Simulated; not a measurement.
K$_{2}$Se: relaxed-ion elastic tensor

The calculation used DFT PBEsol, scalar-relativistic, plane waves, PAW. Settings: 420 eV plane-wave cutoff, Γ-centred 6×6×6 mesh, fixed occupations. No spin polarisation.

The cell is fixed (symmetry leaves no force on the atoms) and stands under 0.0 GPa:
```yaml
crystal:
  lattice:
    - [0.00000, 3.80730, 3.80730]
    - [3.80730, 0.00000, 3.80730]
    - [3.80730, 3.80730, 0.00000]
  atoms:
    - { symbol: Se, position: [0.00000, 0.00000, 0.00000] }
    - { symbol: K, position: [0.25000, 0.25000, 0.25000] }
    - { symbol: K, position: [0.75000, 0.75000, 0.75000] }
```

The cell is the ideal cubic antifluorite prototype.

Problem. Give the relaxed-ion elastic constants (GPa, Voigt order xx yy zz yz xz xy, on the axes of the cell above).

Solution.
```
30.7 10.6 10.6  0.0  0.0  0.0
10.6 30.7 10.6  0.0  0.0  0.0
10.6 10.6 30.7  0.0  0.0  0.0
 0.0  0.0  0.0  8.0  0.0  0.0
 0.0  0.0  0.0  0.0  8.0  0.0
 0.0  0.0  0.0  0.0  0.0  8.0
```

Problem. Is the crystal stable against homogeneous strain?

Solution. Yes: the least eigenvalue of the tensor is 8.0 GPa.

Problem. And the moduli of a polycrystal (Hill averages)?

Solution. B = 17 GPa, G = 9 GPa, E = 22 GPa, ν = 0.28.

Run time: the PBEsol elastic-constant run behind this (3 atoms in its input) needed 45 s (wall time) on one thread (processor not recorded). Command: `dft run input.yaml --threads 1 --pin off --max-ram 1228MiB --backend cpu --events-out ev --progress --plain --runs-dir out`. The program was a development build.
